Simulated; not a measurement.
Two states of KRb2FeF6

```
CELL_PARAMETERS angstrom
0.00000 4.46746 4.46746
4.46746 0.00000 4.46746
4.46746 4.46746 0.00000
ATOMIC_POSITIONS crystal
K 0.50000 0.50000 0.50000
F 0.77600 0.22400 0.22400
F 0.22400 0.77600 0.22400
F 0.22400 0.77600 0.77600
F 0.77600 0.22400 0.77600
F 0.22400 0.22400 0.77600
F 0.77600 0.77600 0.22400
Fe 0.00000 0.00000 0.00000
Rb 0.25000 0.25000 0.25000
Rb 0.75000 0.75000 0.75000
```

Level: PBE, with U_eff = 5.49 eV on Fe d (all-electron-ortho-atomic projectors); 420 eV; 4×4×4 Γ-centred mesh; fermi-dirac occupations (width 0.1 eV); the program, fixed geometry.

State A: no moments (no spin polarisation). State B: Fe8 up (collinear spin).

Question: Which state is lower, and how do they differ?

Answer: State B is lower by 348.2 meV an atom at zero smearing; in free energy at this smearing B lies -341.2 meV an atom from A.

```json
{"state": "A", "free energy (meV/atom)": "341.2", "largest moment in a small sphere (μB)": "0.00", "net moment (μB/cell)": "0.00", "gap on mesh (eV)": "metal", "pressure (GPa)": "-3.3", "largest force (eV/Å)": "1.51"}
{"state": "B", "free energy (meV/atom)": "0.0", "largest moment in a small sphere (μB)": "4.10", "net moment (μB/cell)": "5.00", "gap on mesh (eV)": "3.84", "pressure (GPa)": "0.1", "largest force (eV/Å)": "0.70"}
```

Origin: a known structure type with other elements, at an estimated volume, so it need not be a known compound. Caveats: gaps of Fe, Co and Ni magnets come out low on these datasets; odd electron count without spin polarisation, so a magnetic state may lie lower; the k mesh is coarse if the cell is a metal; atoms or cell far from equilibrium.

Run times: of two timed runs behind this (inputs of 10 atoms), the shorter needed 94 s of wall time and the longer 97 s, on 2 threads (processor not recorded). The program was a development build.
